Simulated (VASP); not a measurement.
# MgS in VASP: relaxation of the atoms with r2SCAN+rVV10

Aim: the relaxation of the atoms of MgS with r2SCAN+rVV10.

Everything below comes from runs of VASP 6.6.1. Logs are shortened: lines on timing, memory, paths and dates and some standing lists are left out, and cuts for length are marked.

### 1 Starting point

The cell holds a slab with vacuum, 12 atoms: a = 3.663 Å, b = 3.663 Å, c = 26.952 Å, α = 90.00°, β = 90.00°, γ = 90.00°.

The cell was built by a generator and needn't be a form met in nature.

### 2 Relaxation of the atoms, r2SCAN+rVV10

INCAR reads:

```
SYSTEM = MgS
ALGO = Normal
BPARAM = 11.95
CPARAM = 0.0093
DIPOL = 0.5 0.5 0.500
EDIFF = 1E-6
EDIFFG = -0.01
ENCUT = 520
IBRION = 2
IDIPOL = 3
ISIF = 2
ISMEAR = 0
IVDW_NL = 2
KPAR = 4
LASPH = .True.
LCHARG = .False.
LDIPOL = .True.
LMIXTAU = .True.
LREAL = .False.
LUSE_VDW = .True.
LWAVE = .False.
METAGGA = R2SCAN
NELM = 120
NSW = 90
PREC = Accurate
SIGMA = 0.03
```

KPOINTS reads:

```
k-points
0
Gamma
  9 9 1
  0 0 0
```

POSCAR reads:

```
MgS
1.0
    3.6632939600      0.0000000000      0.0000000000
    0.0000000000      3.6632939600      0.0000000000
    0.0000000000      0.0000000000     26.9517000000
Mg S
6 6
Direct
    0.0000000000      0.0000000000      0.2597238800
    0.5000000000      0.5000000000      0.3558343300
    0.0000000000      0.0000000000      0.4519447800
    0.5000000000      0.5000000000      0.5480552200
    0.0000000000      0.0000000000      0.6441656700
    0.5000000000      0.5000000000      0.7402761200
    0.5000000000      0.5000000000      0.2597238800
    0.0000000000      0.0000000000      0.3558343300
    0.5000000000      0.5000000000      0.4519447800
    0.0000000000      0.0000000000      0.5480552200
    0.5000000000      0.5000000000      0.6441656700
    0.0000000000      0.0000000000      0.7402761200
```

Potentials or basis: VASP PAW PBE potentials, release 64 (Mg, S).

The run is started by

```bash
$ cat potpaw_PBE.64/Mg/POTCAR potpaw_PBE.64/S/POTCAR > POTCAR
$ mpirun -np 4 vasp_std > vasp.out
```

OUTCAR:

```text
SYSTEM = MgS
   BPARAM = 11.95
   EDIFF = 1E-6
   EDIFFG = -0.01
   ENCUT = 520
   IBRION = 2
   ISIF = 2
   ISMEAR = 0
   IVDW_NL = 2
   LASPH = .True.
   LREAL = .False.
   METAGGA = R2SCAN
   NELM = 120
   NSW = 90
   PREC = Accurate

 ion  position               nearest neighbor table
   1  0.000  0.000  0.260-   7 2.59   7 2.59   7 2.59   7 2.59   8 2.59
   2  0.500  0.500  0.356-   8 2.59   8 2.59   8 2.59   8 2.59   9 2.59   7 2.59
   3  0.000  0.000  0.452-  10 2.59   9 2.59   9 2.59   9 2.59   9 2.59   8 2.59
   4  0.500  0.500  0.548-   9 2.59  10 2.59  10 2.59  10 2.59  10 2.59  11 2.59
   5  0.000  0.000  0.644-  11 2.59  11 2.59  11 2.59  11 2.59  12 2.59  10 2.59
   6  0.500  0.500  0.740-  12 2.59  12 2.59  12 2.59  12 2.59  11 2.59
   7  0.500  0.500  0.260-   1 2.59   1 2.59   1 2.59   1 2.59   2 2.59
   8  0.000  0.000  0.356-   2 2.59   2 2.59   2 2.59   2 2.59   3 2.59   1 2.59
   9  0.500  0.500  0.452-   4 2.59   3 2.59   3 2.59   3 2.59   3 2.59   2 2.59
  10  0.000  0.000  0.548-   3 2.59   4 2.59   4 2.59   4 2.59   4 2.59   5 2.59
  11  0.500  0.500  0.644-   5 2.59   5 2.59   5 2.59   5 2.59   6 2.59   4 2.59
  12  0.000  0.000  0.740-   6 2.59   6 2.59   6 2.59   6 2.59   5 2.59

  LATTYP: Found a simple tetragonal cell.
 ALAT       =     3.6632939600
 C/A-ratio  =     7.3572310315

  Lattice vectors:

 A1 = (   3.6632939600,   0.0000000000,   0.0000000000)
 A2 = (   0.0000000000,   3.6632939600,   0.0000000000)
 A3 = (   0.0000000000,   0.0000000000,  26.9517000000)

Analysis of symmetry for initial positions (statically):
=====================================================================
 Subroutine PRICEL returns:
 Original cell was already a primitive cell.

 Routine SETGRP: Setting up the symmetry group for a
 simple tetragonal supercell.

 Subroutine GETGRP returns: Found 16 space group operations
 (whereof  8 operations were pure point group operations)
 out of a pool of 16 trial point group operations.

The static configuration has the point symmetry C_4v.
 The point group associated with its full space group is D_4h.

Analysis of symmetry for dynamics (positions and initial velocities):
=====================================================================
 Subroutine PRICEL returns:
 Original cell was already a primitive cell.

 Routine SETGRP: Setting up the symmetry group for a
 simple tetragonal supercell.

 Subroutine GETGRP returns: Found 16 space group operations
 (whereof  8 operations were pure point group operations)
 out of a pool of 16 trial point group operations.

The dynamic configuration has the point symmetry C_4v.
 The point group associated with its full space group is D_4h.

 Subroutine INISYM returns: Found 16 space group operations
 (whereof  8 operations are pure point group operations),
 and found     1 'primitive' translations

----------------------------------------------------------------------------------------

                                     Primitive cell

  volume of cell :     361.6843

  direct lattice vectors                    reciprocal lattice vectors
     3.663293960  0.000000000  0.000000000     0.272978366  0.000000000  0.000000000
     0.000000000  3.663293960  0.000000000     0.000000000  0.272978366  0.000000000
     0.000000000  0.000000000 26.951700000     0.000000000  0.000000000  0.037103411

  length of vectors
     3.663293960  3.663293960 26.951700000     0.272978366  0.272978366  0.037103411

  position of ions in fractional coordinates (direct lattice)
     0.000000000  0.000000000  0.259723880
     0.500000000  0.500000000  0.355834330
     0.000000000  0.000000000  0.451944780
     0.500000000  0.500000000  0.548055220
     0.000000000  0.000000000  0.644165670
     0.500000000  0.500000000  0.740276120
     0.500000000  0.500000000  0.259723880
     0.000000000  0.000000000  0.355834330
     0.500000000  0.500000000  0.451944780
     0.000000000  0.000000000  0.548055220
     0.500000000  0.500000000  0.644165670
     0.000000000  0.000000000  0.740276120

  ion indices of the primitive-cell ions
[... 75 lines left out ...]
   EDIFF  = 0.1E-05   stopping-criterion for ELM
   LREAL  =      F    real-space projection
   EDIFFG = -.1E-01   stopping-criterion for IOM
   NSW    =     90    number of steps for IOM
   IBRION =      2    ionic relax: 0-MD 1-quasi-New 2-CG
   NFREE  =      1    steps in history (QN), initial steepest desc. (CG)
   ISIF   =      2    stress and relaxation
   ISYM   =      2    0-nonsym 1-usesym 2-fastsym
   POTIM  = 0.5000    time-step for ionic-motion
   TEBEG  =    0.0;   TEEND  =   0.0 temperature during run
   PSTRESS=    0.0 pullay stress
   NELECT =      48.0000    total number of electrons
   NUPDOWN=      -1.0000    fix difference up-down
   EMIN   =  10.00;   EMAX   =-10.00  energy-range for DOS
   EFERMI =   0.00;   METHOD = LEGACY
   ISMEAR =     0;   SIGMA  =   0.03  broadening in eV -4-tet -1-fermi 0-gaus
   EFERMI_NEDOS =   21; number of points for ismear=-14 and -15
   IALGO  =     38    algorithm
   IMIX   =      4    mixing-type and parameters
     AMIX     =   0.40;   BMIX     =  1.00
     AMIX_MAG =   1.60;   BMIX_MAG =  1.00
  volume/ion in A,a.u.               =      30.14       203.40
  Fermi-wavevector in a.u.,A,eV,Ry     =   0.835049  1.578014  9.487438  0.697307
  Thomas-Fermi vector in A             =   1.948543
   LORBIT       =      0    0 simple, 1 ext, 2 COOP (PROOUT), +10 PAW based schemes
   METAGGA = R2SCAN    functional components
   LHFCALC =     F    Hartree Fock is set to
   AEXX    =    0.0000 exact exchange contribution
   IVDW_NL    =     2    kernel type
   BPARAM     =11.9500
   IVDW    =     0    specifies the selected vdW correction
   LEPSILON=     F    determine dielectric tensor
   LRPA    =     F    only Hartree local field effects (RPA)
 conjugate gradient relaxation of ions
 non-spin polarized calculation
 Gauss-broadening in eV      SIGMA  =   0.03
  energy-cutoff  :      520.00
  volume of cell :      361.68
 maximum number of plane-waves:      9788
 NGX is ok and might be reduce to    28
   NGX = 13   NGY = 13   NGZ =101

--------------------------------------- Ionic step        1  -------------------------------------------

 number of electron      48.0000010 magnetization

 Free energy of the ion-electron system (eV)
  ---------------------------------------------------
  ext. energy  EPLUGINS =         0.00000000
  ---------------------------------------------------
  free energy    TOTEN  =       -90.49878393 eV

  energy without entropy =      -90.49878393  energy(sigma->0) =      -90.49878393

 E-fermi :   0.1086     XC(G=0):  -6.4000

 val. band max:       -0.0533017955   @ k =   0.0000   0.0000   0.0000
 cond. band min:       3.2792034251   @ k =   0.4444   0.4444   0.0000
 fundamental gap:      3.3325052206
 Fermi energy:         0.1086426739

 k-point     1 :       0.0000    0.0000    0.0000
  band No.  band energies     occupation
      1     -13.1359      2.00000
      2     -12.9115      2.00000
      3     -12.5735      2.00000
      4     -12.1717      2.00000
      5     -11.7925      2.00000
      6     -11.5336      2.00000
[... 546 lines left out ...]
 number of electron      48.0000010 magnetization

------------------------ aborting loop because EDIFF is reached ----------------------------------------

 vacuum level on the upper side and lower side of the slab       (xc-potential included)        -0.033        -0.033

  FORCE on cell =-STRESS in cart. coord.  units (eV):
  Direction    XX          YY          ZZ          XY          YZ          ZX
  --------------------------------------------------------------------------------------
  -------------------------------------------------------------------------------------
  Total       -2.9159917     -2.9159917     -0.3645727      0.0000000      0.0000000     -0.0000000
  in kB      -12.9171636    -12.9171636     -1.6149720      0.0000000      0.0000000     -0.0000000
  external PRESSURE =      -9.1497664 kB  Pullay stress =       0.0000000 kB
[... 73 lines left out ...]
  FREE ENERGIE OF THE ION-ELECTRON SYSTEM (eV)
  ---------------------------------------------------
  free  energy   TOTEN  =       -90.6049428138 eV

  energy  without entropy=      -90.6049428138  energy(sigma->0) =      -90.60494281

[... ionic steps 4 to 7 ...]

--------------------------------------- Ionic step        8  -------------------------------------------

 number of electron      48.0000011 magnetization

------------------------ aborting loop because EDIFF is reached ----------------------------------------
[... 35 lines left out ...]
  FREE ENERGIE OF THE ION-ELECTRON SYSTEM (eV)
  ---------------------------------------------------
  free  energy   TOTEN  =       -90.6291343659 eV

  energy  without entropy=      -90.6291343659  energy(sigma->0) =      -90.62913437

 dipolmoment           0.000000      0.000000     -0.000000 electrons x Angstroem

--------------------------------------- Ionic step        9  -------------------------------------------

 number of electron      48.0000011 magnetization

------------------------ aborting loop because EDIFF is reached ----------------------------------------
[... 41 lines left out ...]
--------------------------------------- Ionic step       10  -------------------------------------------

 number of electron      48.0000011 magnetization

 dipolmoment           0.000000      0.000000      0.000000 electrons x Angstroem

 Free energy of the ion-electron system (eV)
  ---------------------------------------------------
  ext. energy  EPLUGINS =         0.00000000
  ---------------------------------------------------
  free energy    TOTEN  =       -90.62926873 eV

  energy without entropy =      -90.62926873  energy(sigma->0) =      -90.62926873

 E-fermi :  -0.1991     XC(G=0):  -6.3173

 val. band max:       -0.3789676570   @ k =   0.0000   0.0000   0.0000
 cond. band min:       3.1903566318   @ k =   0.4444   0.4444   0.0000
 fundamental gap:      3.5693242889
 Fermi energy:        -0.1990571835

 k-point     1 :       0.0000    0.0000    0.0000
  band No.  band energies     occupation
      1     -13.4694      2.00000
      2     -13.2507      2.00000
      3     -12.7896      2.00000
      4     -12.3474      2.00000
      5     -12.0623      2.00000
      6     -11.8536      2.00000
[... 499 lines left out ...]
     30       4.9131      0.00000
     31       4.9507      0.00000

------------------------ aborting loop because EDIFF is reached ----------------------------------------

 vacuum level on the upper side and lower side of the slab       (xc-potential included)         0.093         0.093

  FORCE on cell =-STRESS in cart. coord.  units (eV):
  Direction    XX          YY          ZZ          XY          YZ          ZX
  --------------------------------------------------------------------------------------
  -------------------------------------------------------------------------------------
  Total       -2.9198461     -2.9198461     -0.1295157      0.0000000      0.0000000      0.0000000
  in kB      -12.9342378    -12.9342378     -0.5737243      0.0000000      0.0000000      0.0000000
  external PRESSURE =      -8.8140667 kB  Pullay stress =       0.0000000 kB
[... 27 lines left out ...]
  FREE ENERGIE OF THE ION-ELECTRON SYSTEM (eV)
  ---------------------------------------------------
  free  energy   TOTEN  =       -90.6292687317 eV

  energy  without entropy=      -90.6292687317  energy(sigma->0) =      -90.62926873

 reached required accuracy - stopping structural energy minimisation

 vacuum level on the upper side and lower side of the slab         5.432         5.432
```

Wall time 61 min (4 MPI ranks of Intel Xeon 6975P-C (Granite Rapids), shared host); peak memory 1.1 GiB.

What came out:

```
Free energy                  : -90.6293 eV
Energy gained by relaxing    : 10.9 meV/atom
Ionic steps                  : 10
Largest force after relaxing : 0.010 eV/Å
Band gap on the k mesh       : 3.57 eV, indirect (least direct gap 3.76 eV)
```

Forces on the atoms (eV/Å):
```
Mg   0.000  0.000 -0.001
Mg   0.000  0.000  0.006
Mg   0.000  0.000  0.010
Mg   0.000  0.000 -0.010
Mg   0.000  0.000 -0.006
Mg   0.000  0.000  0.001
S    0.000  0.000  0.003
S    0.000  0.000  0.003
S    0.000  0.000  0.001
S    0.000  0.000 -0.001
S    0.000  0.000 -0.003
S    0.000  0.000 -0.003
```

Step by step:
| step | energy change (eV) | largest force (eV/Å) | pressure (GPa) |
| --- | --- | --- | --- |
| 1 | 0.0000 | 0.6671 | -0.88 |
| 2 | -0.0661 | 0.4447 | -0.91 |
| 3 | -0.1062 | 0.2515 | -0.93 |
| 4 | -0.1084 | 0.2841 | -0.93 |
| 5 | -0.1217 | 0.1555 | -0.94 |
| 6 | -0.1246 | 0.1107 | -0.94 |
| 7 | -0.1285 | 0.0679 | -0.92 |
| 8 | -0.1304 | 0.0222 | -0.88 |
| 9 | -0.1304 | 0.0155 | -0.88 |
| 10 | -0.1305 | 0.0097 | -0.88 |

Final structure:
```xyz
12
Lattice="3.6633 0.0000 0.0000 0.0000 3.6633 0.0000 0.0000 0.0000 26.9517" Properties=species:S:1:pos:R:3 pbc="T T T"
Mg    3.6633    0.0000    7.1124
Mg    1.8316    1.8316    9.5316
Mg    0.0000    0.0000   12.1999
Mg    1.8316    1.8316   14.7518
Mg    0.0000    0.0000   17.4201
Mg    1.8316    1.8316   19.8393
S     1.8316    1.8316    6.9176
S     0.0000    0.0000    9.6110
S     1.8316    1.8316   12.1665
S     0.0000    0.0000   14.7852
S     1.8316    1.8316   17.3407
S     0.0000    0.0000   20.0341
```

Levels at points of the mesh, in eV from the valence-band top:
| k point | band 20 | band 21 | band 22 | band 23 | band 24 | band 25 | band 26 | band 27 | band 28 | band 29 |
| --- | --- | --- | --- | --- | --- | --- | --- | --- | --- | --- |
| (0.00, 0.00, 0.00) | -0.25 | -0.25 | -0.23 | 0.00 | 0.00 | 3.76 | 4.03 | 4.25 | 4.53 | 5.06 |

Caveat: the PAW data sets were made with another functional, which shifts forces and pressure a little.
